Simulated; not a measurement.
A trial structure of SmB₂ was built thus: random cell by space group and Wyckoff sites (P-1, No. 2). The dimensions are guesses.

```yaml
crystal:
  lattice:
    - [2.96500, 0.00000, 0.00000]
    - [-0.95343, 3.56981, 0.00000]
    - [-0.61263, -1.53777, 4.63630]
  atoms:
    - { symbol: Sm, position: [0.00000, 0.00000, 0.00000] }
    - { symbol: B, position: [0.50000, 0.50000, 0.00000] }
    - { symbol: B, position: [0.00000, 0.00000, 0.50000] }
```

Theory: DFT PBE, scalar-relativistic, plane waves, PAW, and for the lanthanide a 4f-in-core norm-conserving potential. Cutoff 690 eV, Gaussian smearing, Γ-centred meshes. Cell and atoms relax first on a coarse mesh, the cell is then made exact in the group found at 0.06 to 0.08 Å, and last on a converged mesh; the steps can't lower the symmetry of their start. No spin polarisation.

A guess keeps its type if space group and coordination stay and the shape of the cell changes little (axis ratios within about 15 %, angles within 6°); the volume may change.

**Question.** Does this structure survive the relaxation?

**Answer.** It doesn't keep its type. The symmetry goes from P-1 (No. 2) to I4/mmm (No. 139). The volume per atom shrinks by 9.3 %, from 16.4 to 14.8 Å³. The shortest distance goes from 2.05 Å (Sm–B) to 1.59 Å (B–B). Counting neighbours within 15 % of an atom's shortest distance, the start has B 2/4, Sm 2 and the end B 2, Sm 4. In detail, at the end around Sm lie 4 B at 2.64 Å, 8 B at 3.09 Å and 2 Sm at 3.18 Å; around B lie 2 B at 1.59 Å, 2 Sm at 2.64 Å and 4 Sm at 3.09 Å.

```yaml
crystal:
  lattice:
    - [-2.64479, 2.64479, 1.59056]
    - [2.64479, -2.64479, 1.59056]
    - [2.64479, 2.64479, -1.59056]
  atoms:
    - { symbol: Sm, position: [0.00000, 0.00000, 0.00000] }
    - { symbol: B, position: [0.50000, 0.00000, 0.50000] }
    - { symbol: B, position: [0.00000, 0.50000, 0.50000] }
```

Formation energies are uncorrected and refer to the elements' standard structures at the same level.

**Question.** At what energy does it end?

**Answer.** −0.29 eV/atom.

The last run used a 10×10×12 mesh (in the run's order of axes) for its 3-atom cell and Gaussian smearing of 0.10 eV. The end has C2/m (No. 12) at a tolerance of 0.01 Å; the cell shown is made exact in the group found at 0.05 Å. A structure relaxed within its symmetry needn't be a true minimum. Another cell of the same search, in P6/mmm, lies 107 meV/atom lower, so this cell isn't the stable form at this level.

The lanthanide is trivalent by construction, without f bands, f moments or other valences. The reference runs of the other elements, and any phases without the lanthanide, used 420 eV, which shifts energies against them by under 10 meV/atom. The lanthanide's reference is the lowest of its hcp, dhcp and fcc cells.

In counts of neighbours, a slash parts the counts of unlike sites.

Time and hardware: 5 of the runs behind this (inputs of 3 atoms; 1 unconverged or failed) lasted 34 s to 2.5 min of wall time each (median 44 s), on one thread of Arm Neoverse V1. Launch command: `dft run input.yaml --threads 1 --pin off --max-ram 2816MiB --backend cpu --events-out ev --progress --plain --runs-dir out`. The hosts were shared with other jobs. The program was a development build.
